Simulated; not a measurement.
PaIrSi in the BaPtSb-type structure

Level of theory: DFT, PBEsol, scalar-relativistic, collinear spin; plane waves to 420 eV with PAW datasets, Γ-centred 8×8×10 mesh, 0.05 eV Gaussian smearing; PAW files: the program's generated set soft_2.

```
CELL_PARAMETERS angstrom
4.27170 0.00000 0.00000
-2.13585 3.69940 0.00000
0.00000 0.00000 3.44514
ATOMIC_POSITIONS crystal
Pa 0.00000 0.00000 0.00000
Ir 0.66667 0.33333 0.50000
Si 0.33333 0.66667 0.50000
```

The start was a prototype's sites filled with these elements, not a measured cell.

Magnetic state: non-magnetic, site spin moments none.

The cell has space group P-6m2 (read at 0.01 Å). In it the stress is 0.07, 0.07, 0.03, 0.00, 0.00, 0.00 GPa and the largest force component 0.000 eV/Å. Each change below starts from this cell, without further relaxation. Stress is in GPa, positive in compression, in the order xx, yy, zz, yz, xz, xy; energies are counted from the cell above and are free energies with the smearing's entropy, which match forces and stress in a metal.

Problem. What happens when atom 3 (Si) is moved by 0.20 Å along x?

Solution. The energy changes by 256.4 meV per cell, and the force on it along the shift is -2.632 eV/Å (−F/u = 13.16 eV/Å²). Stress: 4.32, 1.76, 1.26, 0.00, 0.00, -1.59.
| atom | Fx (eV/Å) | Fy | Fz |
| --- | --- | --- | --- |
| Pa1 | 1.039 | 0.211 | 0.000 |
| Ir2 | 1.593 | -0.435 | 0.000 |
| Si3 | -2.632 | 0.224 | 0.000 |
In a harmonic crystal the energy would rise by −½F·u = ½ × 13.16 × 0.20² eV = 263.2 meV, which matches.

No spin–orbit coupling, a notable omission for heavy elements. The run wasn't fully tested for a lower electronic state. The starting moments died out; a magnetic state reached from other starts isn't excluded.

Run times: of two timed runs behind this (inputs of 3 atoms), the shorter took 16 s of wall time and the longer 23 s, on 4 threads of Arm Neoverse V2. For example: PBEsol single point, 16 s. Launch command: `dft run input.yaml --threads 4 --pin off --max-ram 4096MiB --backend cpu --events-out ev --progress --plain --runs-dir out`. The hosts were shared with other jobs. The program was a development build.
